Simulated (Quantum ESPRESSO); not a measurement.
## SiC (Moissanite 3C): zone-centre phonons

Which modes does SiC (Moissanite 3C) have at the zone centre?

Method: DFT LDA, scalar-relativistic, plane waves, PseudoDojo norm-conserving pseudopotentials, in Quantum ESPRESSO 7.5.

## 1. Starting point

It takes space group F-43m (No. 216, cubic). Conventional cell: a = 4.358 Å, b = 4.358 Å, c = 4.358 Å, α = 90.00°, β = 90.00°, γ = 90.00°. Si has 4 C at 1.89 Å nearest. Nearest to C lie 4 Si at 1.89 Å. Farther neighbours are not listed.

As a file:

```
Si C
1.0
    -2.17900    0.00000    2.17900
     0.00000    2.17900    2.17900
    -2.17900    2.17900    0.00000
Si C
1 1
Direct
  0.00000 0.00000 0.00000
  0.25000 0.25000 0.25000
```

## 2. A first look

A cheap run with smearing and empty bands tells whether the crystal has a gap, which decides between fixed occupations and smearing later on.

probe.in reads:

```
 &control
    calculation='scf',
    prefix='x',
    outdir='./tmp',
    pseudo_dir='./pseudo',
    tprnfor=.true.,
    tstress=.true.,
    verbosity='high',
 /
 &system
    ibrav=2,
    celldm(1)=8.23542645,
    nat=2,
    ntyp=2,
    ecutwfc=90.0,
    occupations='smearing',
    smearing='gaussian',
    degauss=0.01,
 /
 &electrons
    conv_thr=1.0d-07,
    mixing_beta=0.7,
    electron_maxstep=100,
 /
ATOMIC_SPECIES
 Si     28.0850  Si.upf
 C      12.0110  C.upf
ATOMIC_POSITIONS crystal
 Si     0.000000000   0.000000000   0.000000000
 C      0.250000000   0.250000000   0.250000000
K_POINTS automatic
 8 8 8 0 0 0
```

Run with:

```sh
OMP_NUM_THREADS=1 mpirun -n 4 pw.x -nk 4 -in probe.in > probe.out
```

Log:

```text
[banners, grids, parts of the stress and lines that vanish by symmetry left out]
Program PWSCF v.7.5
     bravais-lattice index     =            2
     lattice parameter (alat)  =       8.2354  a.u.
[...]
kinetic-energy cutoff     =      90.0000  Ry
     charge density cutoff     =     360.0000  Ry
     scf convergence threshold =      1.0E-07
[...]
Exchange-correlation= SLA  PW   NOGX NOGC
                           (   1   4   0   0   0   0   0)
[...]
24 Sym. Ops. (no inversion) found
[...]
(     0          1          0      )
                  (     0          0          1      )
[...]
(  0.0000000  1.0000000  0.0000000 )
                  (  0.0000000  0.0000000  1.0000000 )
[...]
(     1          0         -1      )
                  (     0          0         -1      )
[...]
(  0.0000000  1.0000000  0.0000000 )
[...]
(    -1          0          1      )
                  (    -1          0          0      )
[...]
(  0.0000000  0.0000000  1.0000000 )
                  (  0.0000000 -1.0000000  0.0000000 )
[...]
number of k points=    29  Gaussian smearing, width (Ry)=  0.0100
[...]
End of self-consistent calculation
[...]
the Fermi energy is     9.9917 ev
!    total energy              =     -20.63322436 Ry
[...]
convergence has been achieved in   8 iterations
[...]
atom    1 type  1   force =     0.00000000   -0.00000000    0.00000000
     atom    2 type  2   force =     0.00000000    0.00000000   -0.00000000
[...]
Total force =     0.000000     Total SCF correction =     0.000000
[...]
total   stress  (Ry/bohr**3)                   (kbar)     P=      -48.87
[...]
XML data file, charge density, pseudopotentials, collected wavefunctions

   JOB DONE.
```

Run time: 2.8 s. Hardware: 4 MPI ranks of Intel Xeon at 2.80GHz (Skylake/Cascade Lake), shared host; 10 s of CPU time.

This step gave:

```
volume per atom   : 10.35 Å³
pressure          : -4.887 GPa
gap on the k-mesh : 1.328 eV
```

A gap of 1.3 eV opens on this mesh, so the crystal is taken as an insulator; the start stands at -4.9 GPa.

## 3. Relaxing the cell and atoms

The relaxation runs at a cutoff a fifth above that of the response, since stress converges more slowly with the basis than frequencies do. Forces and stress are brought to rest with tight thresholds.

relax.in reads:

```
 &control
    calculation='vc-relax',
    prefix='x',
    outdir='./tmp',
    pseudo_dir='./pseudo',
    tprnfor=.true.,
    tstress=.true.,
    forc_conv_thr=2.0d-05,
    etot_conv_thr=1.0d-07,
    nstep=40,
 /
 &system
    ibrav=2,
    celldm(1)=8.23542645,
    nat=2,
    ntyp=2,
    ecutwfc=108,
    occupations='fixed',
    nbnd=6,
 /
 &electrons
    conv_thr=1.0d-11,
    mixing_beta=0.7,
    electron_maxstep=100,
 /
 &ions
 /
 &cell
    press_conv_thr=0.2,
 /
ATOMIC_SPECIES
 Si     28.0850  Si.upf
 C      12.0110  C.upf
ATOMIC_POSITIONS crystal
 Si     0.000000000   0.000000000   0.000000000
 C      0.250000000   0.250000000   0.250000000
K_POINTS automatic
 10 10 10 0 0 0
```

Run with:

```sh
OMP_NUM_THREADS=1 mpirun -n 4 pw.x -nk 4 -in relax.in > relax.out
```

Log:

```text
[banners, grids, parts of the stress and lines that vanish by symmetry left out]
[banner, memory and clock lines left out]
Program PWSCF v.7.5

[...]
kinetic-energy cutoff     =     108.0000  Ry
     charge density cutoff     =     432.0000  Ry
     scf convergence threshold =      1.0E-11
[...]
energy convergence thresh.=      1.0E-07
     force convergence thresh. =      2.0E-05
     press convergence thresh. =      2.0E-01
     Exchange-correlation= SLA  PW   NOGX NOGC
                           (   1   4   0   0   0   0   0)
[...]
24 Sym. Ops. (no inversion) found
[...]
number of k points=    47
[...]
End of self-consistent calculation
[...]
highest occupied, lowest unoccupied level (ev):     9.2524   10.5812
!    total energy              =     -20.63331281 Ry
[...]
convergence has been achieved in  20 iterations
[...]
atom    1 type  1   force =    -0.00000000   -0.00000000    0.00000000
     atom    2 type  2   force =     0.00000000    0.00000000   -0.00000000
     Total force =     0.000000     Total SCF correction =     0.000000
[...]
total   stress  (Ry/bohr**3)                   (kbar)     P=      -49.01
[...]
number of bfgs steps    =   0
[...]
CELL_PARAMETERS (alat=  8.23542645)
[...]
ATOMIC_POSITIONS (crystal)
Si               0.0000000000        0.0000000000       -0.0000000000
C                0.2500000000        0.2500000000        0.2500000000
[...]
New effective cutoffs (rho, wfc):  438.01  109.81
[...]
End of self-consistent calculation
[...]
highest occupied, lowest unoccupied level (ev):     9.5690   10.8774
!    total energy              =     -20.63383038 Ry
[...]
convergence has been achieved in  10 iterations
[...]
atom    1 type  1   force =    -0.00000000    0.00000000    0.00000000
     atom    2 type  2   force =     0.00000000   -0.00000000    0.00000000
     Total force =     0.000000     Total SCF correction =     0.000000
[...]
total   stress  (Ry/bohr**3)                   (kbar)     P=        6.13
[...]
number of bfgs steps    =   1
[...]
CELL_PARAMETERS (alat=  8.23542645)
[...]
ATOMIC_POSITIONS (crystal)
Si               0.0000000000        0.0000000000        0.0000000000
C                0.2500000000        0.2500000000        0.2500000000
[...]
New effective cutoffs (rho, wfc):  437.21  109.61
[...]
End of self-consistent calculation
[...]
highest occupied, lowest unoccupied level (ev):     9.5339   10.8446
!    total energy              =     -20.63383795 Ry
[...]
convergence has been achieved in  10 iterations
[...]
atom    1 type  1   force =     0.00000000   -0.00000000   -0.00000000
     atom    2 type  2   force =     0.00000000   -0.00000000    0.00000000
     Total force =     0.000000     Total SCF correction =     0.000000
[...]
total   stress  (Ry/bohr**3)                   (kbar)     P=       -0.20
[...]
number of bfgs steps    =   2
[...]
small trust_radius: resetting bfgs history
[...]
CELL_PARAMETERS (alat=  8.23542645)
[...]
ATOMIC_POSITIONS (crystal)
Si               0.0000000000        0.0000000000       -0.0000000000
C                0.2500000000        0.2500000000        0.2500000000
[...]
New effective cutoffs (rho, wfc):  437.23  109.62
[...]
End of self-consistent calculation
[...]
highest occupied, lowest unoccupied level (ev):     9.5352   10.8458
!    total energy              =     -20.63383795 Ry
[...]
convergence has been achieved in   7 iterations
[...]
atom    1 type  1   force =    -0.00000000    0.00000000   -0.00000000
     atom    2 type  2   force =     0.00000000   -0.00000000    0.00000000
     Total force =     0.000000     Total SCF correction =     0.000000
[...]
total   stress  (Ry/bohr**3)                   (kbar)     P=        0.03
[...]
bfgs converged in   4 scf cycles and   3 bfgs steps
[...]
End of BFGS Geometry Optimization
     Final enthalpy           =     -20.6338379547 Ry
     File ./tmp/x.bfgs deleted, as requested
[...]
CELL_PARAMETERS (alat=  8.23542645)
[...]
ATOMIC_POSITIONS (crystal)
Si               0.0000000000        0.0000000000       -0.0000000000
C                0.2500000000        0.2500000000        0.2500000000
[...]
Final scf calculation at the relaxed structure.
[...]
kinetic-energy cutoff     =     108.0000  Ry
     charge density cutoff     =     432.0000  Ry
     scf convergence threshold =      1.0E-13
[...]
press convergence thresh. =      2.0E-01
     Exchange-correlation= SLA  PW   NOGX NOGC
                           (   1   4   0   0   0   0   0)
[...]
24 Sym. Ops. (no inversion) found
[...]
number of k points=    47
[...]
c_bands:  2 eigenvalues not converged
     c_bands:  1 eigenvalues not converged
     c_bands:  1 eigenvalues not converged
[...]
c_bands:  1 eigenvalues not converged
[...]
End of self-consistent calculation
[...]
highest occupied, lowest unoccupied level (ev):     9.5352   10.8458
!    total energy              =     -20.63383593 Ry
[...]
convergence has been achieved in  16 iterations
[...]
atom    1 type  1   force =    -0.00000000    0.00000000   -0.00000000
     atom    2 type  2   force =     0.00000000   -0.00000000    0.00000000
     Total force =     0.000000     Total SCF correction =     0.000000
[...]
total   stress  (Ry/bohr**3)                   (kbar)     P=        0.04
[...]
XML data file, charge density, pseudopotentials, collected wavefunctions
```

It took 21 s on 4 MPI ranks; 83 s of CPU time.

Step by step:

| step | energy less that of the first step (eV) | largest force (eV/Å) | pressure (GPa) | volume (Å³) |
| --- | --- | --- | --- | --- |
| 1 | 0.0000 | 0.0000 | -4.90 | 20.69 |
| 2 | -0.0070 | 0.0000 | 0.61 | 20.18 |
| 3 | -0.0071 | 0.0000 | -0.02 | 20.23 |
| 4 | -0.0071 | 0.0000 | 0.00 | 20.23 |
| 5 | -0.0071 | 0.0000 | 0.00 | 20.23 |

| conventional cell, symmetrised | before | after | change |
| --- | --- | --- | --- |
| a (Å) | 4.358 | 4.326 | -0.7 % |
| b (Å) | 4.358 | 4.326 | -0.7 % |
| c (Å) | 4.358 | 4.326 | -0.7 % |
| volume (Å³/atom) | 10.35 | 10.12 | -2.2 % |

Final coordinates:

```
CELL_PARAMETERS angstrom
-2.16277 0.00000 2.16277
0.00000 2.16277 2.16277
-2.16277 2.16277 0.00000
ATOMIC_POSITIONS crystal
Si 0.00000 0.00000 0.00000
C 0.25000 0.25000 0.25000
```

The last row of the table of steps is pw.x's closing run on a basis chosen anew for the final cell, so its energy can jump.

This step gave:

```
volume per atom   : 10.12 Å³
pressure          : 0.004 GPa
gap on the k-mesh : 1.311 eV
```

The volume changes by -2.2 % from the cell with which this run began.

## 4. Self-consistent run for the response

Perturbation theory inherits every error of the wavefunctions, so the threshold is set near the limit of the arithmetic. With a gap, occupations are fixed, which also allows the response to an electric field.

scf.in reads:

```
 &control
    calculation='scf',
    prefix='x',
    outdir='./tmp',
    pseudo_dir='./pseudo',
    tprnfor=.true.,
    tstress=.true.,
 /
 &system
    ibrav=2,
    celldm(1)=8.17407277,
    nat=2,
    ntyp=2,
    ecutwfc=90.0,
    occupations='fixed',
    nbnd=6,
 /
 &electrons
    conv_thr=1.0d-12,
    mixing_beta=0.7,
    electron_maxstep=100,
 /
ATOMIC_SPECIES
 Si     28.0850  Si.upf
 C      12.0110  C.upf
ATOMIC_POSITIONS crystal
 Si     0.000000000   0.000000000   0.000000000
 C      0.250000000   0.250000000   0.250000000
K_POINTS automatic
 12 12 12 0 0 0
```

Run with:

```sh
OMP_NUM_THREADS=1 mpirun -n 4 pw.x -nk 4 -in scf.in > scf.out
```

Log:

```text
[banners, grids, parts of the stress and lines that vanish by symmetry left out]
[banner, memory and clock lines left out]
Program PWSCF v.7.5

[...]
kinetic-energy cutoff     =      90.0000  Ry
     charge density cutoff     =     360.0000  Ry
     scf convergence threshold =      1.0E-12
[...]
Exchange-correlation= SLA  PW   NOGX NOGC
                           (   1   4   0   0   0   0   0)
[...]
24 Sym. Ops. (no inversion) found
[...]
number of k points=    72
[...]
c_bands:  1 eigenvalues not converged
[...]
End of self-consistent calculation
[...]
highest occupied, lowest unoccupied level (ev):     9.5350   10.8458
!    total energy              =     -20.63383628 Ry
[...]
convergence has been achieved in  21 iterations
[...]
atom    1 type  1   force =     0.00000000   -0.00000000    0.00000000
     atom    2 type  2   force =     0.00000000    0.00000000    0.00000000
     Total force =     0.000000     Total SCF correction =     0.000000
[...]
total   stress  (Ry/bohr**3)                   (kbar)     P=        0.06
[...]
XML data file, charge density, pseudopotentials, collected wavefunctions
```

Wall time 7.4 s (4 MPI ranks).

Read from the output:

```yaml
pressure: 0.006000 GPa
```

The cell stands at 0.0060 GPa, close enough for phonons.

[end of part 1 of 4]

[Host names and launcher messages were left out of these logs when they were recorded.]

[Logs are printed without paths, hosts, clocks, repeated set-up lines and the standing remarks that a program may print on its own settings, such as how far it seeks lower states.]

[Hosts, paths, dates, database ids (printed as entryN), source tags and the programs' standing remarks are cut or masked in the printed files.]
